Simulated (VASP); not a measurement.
Runs of VASP 6.6.1 on NaHg. It takes space group P4/mmm (No. 123, tetragonal). The conventional cell has a = 3.943 Å, b = 3.943 Å, c = 3.613 Å, α = 90.00°, β = 90.00°, γ = 90.00°. Na (site symmetry 4/mmm) is surrounded by 4 Hg at 2.79 Å. Hg (site symmetry 4/mmm) is surrounded by 4 Na at 2.79 Å. The cell was built by a generator and needn't be a form met in nature.

```tsv
potentials or basis	other keys	gap on the mesh (eV)	pressure (GPa)	relaxed volume (Å³/atom)
VASP PAW PBE potentials, release 54 (Na, Hg)	-	none	0.0	30.47
VASP PAW PBE potentials, release 54 (Na_pv, Hg)	-	none	-0.1	30.75
VASP PAW PBE potentials, release 64 (Na, Hg)	-	none	0.0	30.47
VASP PAW PBE potentials, release 64 (Na_sv_GW, Hg_sv_GW)	-	none	0.0	(a)
VASP PAW PBE potentials, release 64 (Na_pv, Hg)	-	none	-0.1	30.75
VASP PAW PBE potentials, release 64 (Na_pv, Hg)	LREAL = Auto; ALGO = Conjugate	none	-0.1	30.79
```

Alike in all rows: task relaxation of cell and atoms; level PBE; no spin polarisation; cell relaxed; k mesh 7 × 7 × 7; cutoff (eV) 600; smearing fermi-dirac 0.05 eV.

Problem. Estimate the missing entries.

Solution. (a) 29.59.

A k mesh can miss the band edges, and the runs leave out spin-orbit coupling on Hg.

A gap of «none» marks a metal or a gap under the smearing width.

The runs don't all hold the same shells in valence.

Run times: 6 timed runs behind this (PBE cell relaxation; inputs of 2 atoms) needed 2 to 4.8 min of wall time each (median 2.2 min), on one MPI rank of Intel Xeon Platinum 8375C (Ice Lake). Launch command: `mpirun -np 1 vasp_std > vasp.out`. The hosts were shared with other jobs, which can slow a run.
